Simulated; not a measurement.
Crystal: ZnO, zinc blende type, 2 atoms in the cell.

All numbers below come from HSE06, plane waves, PAW datasets (earlier set, tuned by hand) in a development build.

Cutoff 930 eV; exchange singularity: regularized; k-mesh 4×4×4 Γ-centred; Fermi–Dirac smearing of 0.05 eV; no spin polarisation.

The fit to the energies gives V₀ = 11.933 Å³/atom (a₀ = 4.570 Å), B₀ = 145 GPa, B₀′ = 4.35.

What pressure does the program print at V = 12.819 Å³/atom, and how far above the lowest computed point (V = 12.080 Å³/atom) does the energy lie?

-8.89 GPa and 25.42 meV/atom. All points:

| V (Å³/atom) | a (Å) | E − E(min) (meV/atom) | P (GPa) |
| --- | --- | --- | --- |
| 11.340 | 4.4934 | 13.75 | 8.24 |
| 11.710 | 4.5417 | 1.13 | 2.84 |
| 12.080 | 4.5890 | 0.00 | -1.73 |
| 12.450 | 4.6353 | 8.59 | -5.61 |
| 12.819 | 4.6808 | 25.42 | -8.89 |

The stress includes the program's correction for the finite plane-wave basis.

The k-mesh is coarse, so these values belong to this mesh and can lie far from the converged ones. This cubic structure is a model: it isn't the usual form of the substance at ambient conditions, and such phases are metastable or hypothetical.
